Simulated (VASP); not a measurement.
# CNH₃: training a force field on the fly

CNH₃, molecule in box, 5 atoms in the cell. PBE, machine-learned force field trained on the fly; PAW potentials C, N, H (PBE set).

## Input

INCAR.step1:
```
SYSTEM = H3CN
PREC = Normal
ENCUT = 400
EDIFF = 1E-5
LREAL = .FALSE.
ALGO = Fast
NELMIN = 4
NELM = 100
ISYM = 0
ISMEAR = 0
SIGMA = 0.05
LWAVE = .FALSE.
LCHARG = .FALSE.
IBRION = 0
ISIF = 2
TEBEG = 300
POTIM = 0.7
RANDOM_SEED = 496593 0 0
MDALGO = 1
ANDERSEN_PROB = 0.1
NSW = 160
ML_LMLFF = .TRUE.
ML_MODE = train
ML_CTIFOR = 1E-6
ML_WTSIF = 1E-10
ML_NMDINT = 1
ML_ICRITERIA = 0
```

INCAR.step2:
```
SYSTEM = H3CN
PREC = Normal
ENCUT = 400
EDIFF = 1E-5
LREAL = .FALSE.
ALGO = Fast
NELMIN = 4
NELM = 100
ISYM = 0
ISMEAR = 0
SIGMA = 0.05
LWAVE = .FALSE.
LCHARG = .FALSE.
IBRION = 0
ISIF = 2
TEBEG = 180
POTIM = 0.7
RANDOM_SEED = 951614 0 0
MDALGO = 3
LANGEVIN_GAMMA = 10 10 10
NSW = 2500
TEEND = 375
ML_LMLFF = .TRUE.
ML_MODE = train
ML_CTIFOR = 0.02
ML_WTSIF = 1E-10
ML_NMDINT = 2
```

INCAR.step3:
```
SYSTEM = H3CN
PREC = Normal
ENCUT = 400
EDIFF = 1E-5
LREAL = .FALSE.
ALGO = Fast
NELMIN = 4
NELM = 100
ISYM = 0
ISMEAR = 0
SIGMA = 0.05
LWAVE = .FALSE.
LCHARG = .FALSE.
ML_LMLFF = .TRUE.
ML_MODE = refit
ML_WTSIF = 1E-10
```

INCAR.step4:
```
SYSTEM = H3CN
PREC = Normal
ENCUT = 400
ISYM = 0
ISMEAR = 0
SIGMA = 0.05
LWAVE = .FALSE.
LCHARG = .FALSE.
ML_LMLFF = .TRUE.
ML_MODE = run
NWRITE = 2
IBRION = -1
NSW = 0
```

INCAR.step5:
```
SYSTEM = H3CN
PREC = Normal
ENCUT = 400
EDIFF = 1E-5
LREAL = .FALSE.
ALGO = Fast
NELMIN = 4
NELM = 100
ISYM = 0
ISMEAR = 0
SIGMA = 0.05
LWAVE = .FALSE.
LCHARG = .FALSE.
```

INCAR.step6:
```
SYSTEM = H3CN
PREC = Normal
ENCUT = 400
ISYM = 0
ISMEAR = 0
SIGMA = 0.05
LWAVE = .FALSE.
LCHARG = .FALSE.
ML_LMLFF = .TRUE.
ML_MODE = run
NWRITE = 0
IBRION = 2
NSW = 300
EDIFFG = -2E-4
ISIF = 2
```

INCAR.step9, as INCAR.step6 but for:
```
- IBRION = 2
- NSW = 300
- EDIFFG = -2E-4
- ISIF = 2
+ IBRION = 5
+ NFREE = 2
+ POTIM = 0.01
+ NSW = 1
```

KPOINTS:
```
k-points
0
Gamma
  1 1 1
```

POSCAR.step1:
```
H3CN
1.0
    8.0000000000      0.0000000000      0.0000000000
    0.0000000000      9.0000000000      0.0000000000
    0.0000000000      0.0000000000      7.5000000000
C N H
1 1 3
Direct
    0.5245374900      0.4496722300      0.4972800000
    0.6070875000      0.5653166700      0.4620933300
    0.3929125000      0.4481055600      0.5379066700
    0.5863750000      0.3418500000      0.4873866700
    0.5350250000      0.6581500000      0.4764000000
```

Commands (each step's output is kept before the next begins):
```
cat potpaw_PBE.64/C/POTCAR potpaw_PBE.64/N/POTCAR potpaw_PBE.64/H/POTCAR > POTCAR
cp INCAR.step1 INCAR
cp POSCAR.step1 POSCAR
mpirun -np 4 vasp_gam > vasp.out
cp ML_ABN ../ML_AB
cp CONTCAR POSCAR
cp ../ML_AB ML_AB
cp INCAR.step2 INCAR
mpirun -np 4 vasp_gam > vasp.out
cp ML_ABN ../ML_AB
cp CONTCAR POSCAR
cp ../ML_AB ML_AB
cp INCAR.step3 INCAR
mpirun -np 4 vasp_gam > vasp.out
cp ML_FFN ../ML_FF
cp ../ML_FF ML_FF
rm ML_AB
cp INCAR.step4 INCAR
mpirun -np 4 vasp_gam > vasp.out
cp INCAR.step5 INCAR
mpirun -np 4 vasp_gam > vasp.out
cp INCAR.step6 INCAR
cp POSCAR.step1 POSCAR
mpirun -np 4 vasp_gam > vasp.out
cp CONTCAR ../POSCAR.min
cp CONTCAR POSCAR
cp INCAR.step5 INCAR
mpirun -np 4 vasp_gam > vasp.out
cp INCAR.step4 INCAR
mpirun -np 4 vasp_gam > vasp.out
cp INCAR.step9 INCAR
mpirun -np 4 vasp_gam > vasp.out
# HESSEMAT: energy, positions and Cartesian Hessian from this step
cp HESSEMAT ../HESSEMAT
```

## Result

- Force error of the fit (eV/Å): 0.006
- Energy error of the fit (eV/atom): 0.0001
- DFT steps: 188

The training runs are MD at 180 to 375 K, 1.9 ps in all.

Between the last frame of the training run and the structure relaxed on the force field, the force field gives 0.136 eV and DFT 0.127 eV.

ML_LOGFILE.step1:
```
# STATUS This line describes the overall status of each step.
# STATUS
# STATUS nstep ..... MD time step or input structure counter
# STATUS state ..... One-word description of step action
# STATUS             - "accurate"  (1) : Errors are low, force field is used
# STATUS             - "threshold" (2) : Errors exceeded threshold, structure is sampled from ab initio
# STATUS             - "learning"  (3) : Stored configurations are used for training force field
# STATUS             - "critical"  (4) : Errors are high, ab initio sampling and learning is enforced
# STATUS             - "predict"   (5) : Force field is used in prediction mode only, no error checking
# STATUS             - "predfast"  (6) : Prediction mode only, no error checking, no error estimates
# STATUS             - "interval"  (7) : Errors exceeded threshold, but too close to last sampling (ML_NMDINT)
# STATUS is ........ Integer representation of above one-word description (integer in parenthesis)
# STATUS doabin .... Perform ab initio calculation (T/F)
# STATUS iff ....... Force field available (T/F, False after startup hints to possible convergence problems)
[... 34 lines left out ...]
BEEF                  157   6.74222403E-06   6.52918569E-03   2.96485993E-03   1.00000000E-06   1.06087219E-01   5.80604775E-02
BEEF                  158   7.39390928E-06   6.73968270E-03   3.22943776E-03   1.00000000E-06   1.04234763E-01   5.69160303E-02
BEEF                  159   7.42198705E-06   6.57172057E-03   3.24624239E-03   1.00000000E-06   1.04201185E-01   5.63927344E-02
BEEF                  160   6.93836813E-06   6.19088268E-03   3.04219698E-03   1.00000000E-06   1.02979658E-01   5.56302903E-02
ERR                   157   8.50626219E-05   1.41619934E-02   1.62882247E+00
ERR                   158   8.39047988E-05   1.41498107E-02   1.63333800E+00
ERR                   159   8.31045078E-05   1.41724836E-02   1.62182868E+00
ERR                   160   8.42116409E-05   1.42134406E-02   1.64088008E+00
```

ML_LOGFILE.step2:
```
# STATUS This line describes the overall status of each step.
# STATUS
# STATUS nstep ..... MD time step or input structure counter
# STATUS state ..... One-word description of step action
# STATUS             - "accurate"  (1) : Errors are low, force field is used
# STATUS             - "threshold" (2) : Errors exceeded threshold, structure is sampled from ab initio
# STATUS             - "learning"  (3) : Stored configurations are used for training force field
# STATUS             - "critical"  (4) : Errors are high, ab initio sampling and learning is enforced
# STATUS             - "predict"   (5) : Force field is used in prediction mode only, no error checking
# STATUS             - "predfast"  (6) : Prediction mode only, no error checking, no error estimates
# STATUS             - "interval"  (7) : Errors exceeded threshold, but too close to last sampling (ML_NMDINT)
# STATUS is ........ Integer representation of above one-word description (integer in parenthesis)
# STATUS doabin .... Perform ab initio calculation (T/F)
# STATUS iff ....... Force field available (T/F, False after startup hints to possible convergence problems)
[... 34 lines left out ...]
BEEF                 2497   7.77816201E-05   1.53938444E-02   7.99671094E-03   2.00000000E-02   1.03575106E-01   5.97967724E-02
BEEF                 2498   7.55852380E-05   1.50705992E-02   7.77731632E-03   2.00000000E-02   1.02761098E-01   5.87807493E-02
BEEF                 2499   7.45003650E-05   1.45515274E-02   7.46037139E-03   2.00000000E-02   1.01541306E-01   5.69198038E-02
BEEF                 2500   7.94446414E-05   1.46503207E-02   7.34776703E-03   2.00000000E-02   1.04728360E-01   5.69530224E-02
ERR                  1405   1.21433485E-04   1.44718896E-02   1.76095996E+00
ERR                  1425   1.26436705E-04   1.46040424E-02   1.79615697E+00
ERR                  1473   1.12734038E-04   1.41298159E-02   1.72153020E+00
ERR                  2500   1.07599727E-04   1.40984613E-02   1.61873218E+00
```

ML_LOGFILE.step3:
```
# STATUS This line describes the overall status of each step.
# STATUS
# STATUS nstep ..... MD time step or input structure counter
# STATUS state ..... One-word description of step action
# STATUS             - "accurate"  (1) : Errors are low, force field is used
# STATUS             - "threshold" (2) : Errors exceeded threshold, structure is sampled from ab initio
# STATUS             - "learning"  (3) : Stored configurations are used for training force field
# STATUS             - "critical"  (4) : Errors are high, ab initio sampling and learning is enforced
# STATUS             - "predict"   (5) : Force field is used in prediction mode only, no error checking
# STATUS             - "predfast"  (6) : Prediction mode only, no error checking, no error estimates
# STATUS             - "interval"  (7) : Errors exceeded threshold, but too close to last sampling (ML_NMDINT)
# STATUS is ........ Integer representation of above one-word description (integer in parenthesis)
# STATUS doabin .... Perform ab initio calculation (T/F)
# STATUS iff ....... Force field available (T/F, False after startup hints to possible convergence problems)
[... 20 lines left out ...]
# BEEF bee_ave_stress ... Bayesian error estimate of stresses (average) (kB)
# BEEF              nstep       bee_energy    bee_max_force    bee_ave_force        threshold   bee_max_stress   bee_ave_stress
# BEEF                  2                3                4                5                6                7                8
# SPRSC This line shows the results of sparsification regarding the number
# SPRSC of reference structures and local reference configurations.
# SPRSC
STATUS                  0  learning  3      T      F         0         0
STATUS                  1  accurate  1      F      T         1         1
SPRSC                   0       187       187 C         64        64 N         67        67 H        192       192
ERR                     0   5.57582737E-05   5.59558897E-03   1.62579862E+00
```

Limits: the nuclei move classically.

VASP 6.6.1 took 232 s on 4 cores (Intel Xeon Platinum 8488C (Sapphire Rapids)), a shared host.
